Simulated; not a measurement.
input.yaml

```yaml
crystal:
  lattice:
    - [-2.5241928768, 2.5241928768, 2.5241928768]
    - [2.5241928768, -2.5241928768, 2.5241928768]
    - [2.5241928768, 2.5241928768, -2.5241928768]
  atoms:
    - { symbol: K, position: [0.0, 0.0, 0.0] }
hamiltonian:
  xc: lda
  pseudopotentials:
    kind: paw
    paw:
      K: "pseudopotentials/K.paw"
basis:
  ecutwfc: 800
  fft_grid_basis: typed
kpoints:
  mp_grid: { grid: [9, 9, 9], shift: [0, 0, 0] }
magnetization:
  spin_polarized: false
scf:
  occupations: { method: fermi_dirac, width: 0.1 }
  lower_state_search: "off"
output:
  stress: true
```

Output

```
Warning: the record states the generating functional pbe (its physics header spells it `PBE`), which answers neither for hamiltonian.xc's functional nor for the lda family's — results may be inconsistent (PPs are generated against a specific XC)
Engine: dft, aarch64-unknown-linux-gnu
Pseudopotentials: kind: paw
Pseudopotential: K, paw, valence charge 9, recommended cutoff 420 eV (normal) 
Functional definition: SPW92
  exchange = slater_x
  correlation = pw_c
Crystal: 1 atoms, lattice volume = 64.332 Å³
Basis set: ecut = 800 eV, 3319 PW (Γ)
Bands: 9, of which v1, the nominal top of the filled ones, is band 5 counted from 1 (4 counted from 0)
Symmetry: 48 space group operations
Space group: Im-3m (ITA 229), of the structure as read, at distance tolerance 4.0e-5 Å
k-points: 35 of 729
Non-local potential: K, projectors of the file, l = 0: 3, l = 1: 2, l = 2: 2
PAW form: soft (Blöchl's): semilocal exchange-correlation on the pseudo side does not see the compensation charge
PAW frozen core: K, regenerated for the run's functional, and the local potential with it (the file was generated under x = pbe(κ = 0.804, μ = 0.2195149727645171), c = pbe(β = 0.06672455060314922))
PAW one-centre angular grid: K, 110 points (default); XC on 64 Gauss nodes
Initial density: superposition of atomic densities (neutral atoms: chi_scale 0, normalization atom), corrected by the library's trained network
Initial wavefunctions: pseudopotential atomic-orbital guess
Functional: x = slater, c = lda
SCF iter   1: F=—  HF=-1496.265781 eV  |F-HF|=—  |Δ(HF+E_count)|=         —  Δρ=3.54e-3  dr2=2.90e-3  ethr=1.77e-3  ⟨swp⟩=5.1  Hψ=2312  notcnv=0
SCF iter   2: F=—  HF=-1496.264995 eV  |F-HF|=—  |Δ(HF+E_count)|=   7.86e-4  Δρ=1.92e-3  dr2=8.27e-4  ethr=3.22e-5  ⟨swp⟩=1.2  Hψ=609  notcnv=0
SCF iter   3: F=—  HF=-1496.264886 eV  |F-HF|=—  |Δ(HF+E_count)|=   1.09e-4  Δρ=1.98e-4  dr2=3.19e-5  ethr=9.19e-6  ⟨swp⟩=1.5  Hψ=333  notcnv=0
SCF iter   4: F=—  HF=-1496.264909 eV  |F-HF|=—  |Δ(HF+E_count)|=   2.32e-5  Δρ=9.58e-5  dr2=4.32e-6  ethr=3.54e-7  ⟨swp⟩=2.5  Hψ=473  notcnv=0
SCF iter   5: F=—  HF=-1496.264914 eV  |F-HF|=—  |Δ(HF+E_count)|=   4.81e-6  Δρ=3.11e-5  dr2=4.37e-7  ethr=4.80e-8  ⟨swp⟩=2.0  Hψ=475  notcnv=0
SCF iter   6: F=-1496.264914 eV  HF=-1496.264914 eV  |F-HF|=1.90e-9  |Δ(HF+E_count)|=   1.04e-7  Δρ=4.57e-6  dr2=2.07e-8  ethr=1.11e-9  ⟨swp⟩=4.0  Hψ=941  notcnv=0
SCF 1 converged in 6 iterations: F = -1496.264914 eV  dr2 = 2.07e-8
SCF converged after 6 iterations
Free energy (F): -1496.264914 eV
Harris-Foulkes:  -1496.264914 eV  (|F-HF|=1.90e-9)
Internal energy: -1496.242913 eV  (E = F + TS)
E sigma→0 (E₀):  -1496.253913 eV
Entropy (-TS):   -0.022001 eV (-22.001 meV/atom)
Fermi energy:    2.141749 eV
--- Per-component energies (eV) ---
  E_band       = -138.037250
  E_kinetic    = 251.931708
  E_local      = -725.629287  (includes V_loc(G=0)·N_el)
  E_nonlocal   = 15.786801
  E_hartree    = 256.006310
  E_xc         = -131.454727
  E_vxc        = -161.540550  (∫ρ·V_xc dr)
  E_paw        = -742.739766  (= ΣΔE_a)
  E_vpaw       = -30.595118  (= ΣTr[D̂ρ^β])
  E_aug_tail   = -0.000000  (compensation charges beyond the density's cutoff)
  E_ewald      = -420.401451
  E_core_change = 0.257500  (= ΣΔE_core)
  E_smearing   = -0.022001  (= −TS)
  E_closure    = -0.000000  (closes the sum)
  Σ components = -1496.264914   (vs F -1496.264914, Δ=0.00e0)
--- Stress (GPa, compression-positive) ---
       -0.011054       0.000000       0.000000
       -0.000000      -0.011054       0.000000
       -0.000000      -0.000000      -0.011054
  P = ⅓ Tr σ = -0.0111 GPa (-0.111 kbar)
```

Command:

```sh
dft run input.yaml --threads 2 --pin off --max-ram 5120MiB --backend cpu --events-out ev --progress --plain --runs-dir out
```

On 2 threads of Arm Neoverse V2 (shared host) this took about 0.9 s of wall time and 1.6 s of CPU time, with 0.35 GiB at the peak.
